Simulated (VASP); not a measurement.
# Ni: transport in the constant relaxation-time approximation, 7 variants

Ni, Fm-3m (no. 225), 1 atom in the cell.

| Functional | Variation | Dense mesh (KPOINTS_ELPH) | Conductivity at 300 K (S/m) | Resistivity at 300 K (uOhm cm) | Seebeck coefficient at 300 K (uV/K) |
|---|---|---|---|---|---|
| PBE | as recommended | 79 × 79 × 79 | 1.03e7 | 9.72 | -1.1 |
| PBEsol | as recommended | 79 × 79 × 79 | 1.03e7 | 9.69 | -0.7 |
| LDA | as recommended | 79 × 79 × 79 | 1.01e7 | 9.92 | -0.3 |
| r2SCAN | as recommended | 79 × 79 × 79 | 1.24e7 | 8.08 | -2.5 |
| PBE | range of temperatures, another relaxation time | 79 × 79 × 79 | 2.06e7 | 4.86 | -1.1 |
| PBE | linear energy grid | 79 × 79 × 79 | 1.03e7 | 9.72 | -1.1 |
| PBE | band velocities written | 13 × 13 × 13 | 1e7 | 9.96 | -6.3 |

Limits: Conductivity and heat conductivity scale with the typed relaxation time, here the same at all temperatures, so the change of scattering with temperature is missing; row 7: convergence in the dense mesh isn't shown: a finer one can change the values by several percent, and Seebeck coefficients by more.

## Input of the first row

INCAR:
```
ALGO = Normal
EDIFF = 1E-8
ELPH_ISMEAR = -24
ELPH_MODE = TRANSPORT
ELPH_SCATTERING_APPROX = CRTA
ELPH_SELFEN_CARRIER_DEN = 0.0
ELPH_SELFEN_TEMPS = 100 200 300 400 500
ENCUT = 360
GGA = PE
ISMEAR = 1
ISPIN = 2
KPAR = 4
LASPH = True
LCHARG = False
LMAXMIX = 4
LREAL = False
LWAVE = False
MAGMOM = 1
NELM = 100
PREC = Accurate
SIGMA = 0.1
TRANSPORT_NEDOS = 501
TRANSPORT_RELAXATION_TIME = 1E-14
```

KPOINTS:
```
k-points
0
Gamma
  16 16 16
```

KPOINTS_ELPH:
```
Automatic mesh
0
Gamma
  79 79 79
  0 0 0
```

POSCAR:
```
Ni
1.0
    0.0000000000      1.7375729330      1.7375729330
    1.7375729330      0.0000000000      1.7375729330
    1.7375729330      1.7375729330      0.0000000000
Ni
1
Direct
    0.0000000000      0.0000000000      0.0000000000
```

Commands:
```
cat potpaw_PBE.64/Ni/POTCAR > POTCAR
mpirun -np 4 vasp_std > vasp.out
```

Changes of the last row against the first:
```
+ ELPH_WRITE_TEXTVEL = True
+ ELPH_NBANDS = 11
(KPOINTS_ELPH)
-  79 79 79
+  13 13 13
```

VASP 6.6.1 took 309 s on 4 cores (AMD EPYC 7R43 (Zen 3)), a shared host.
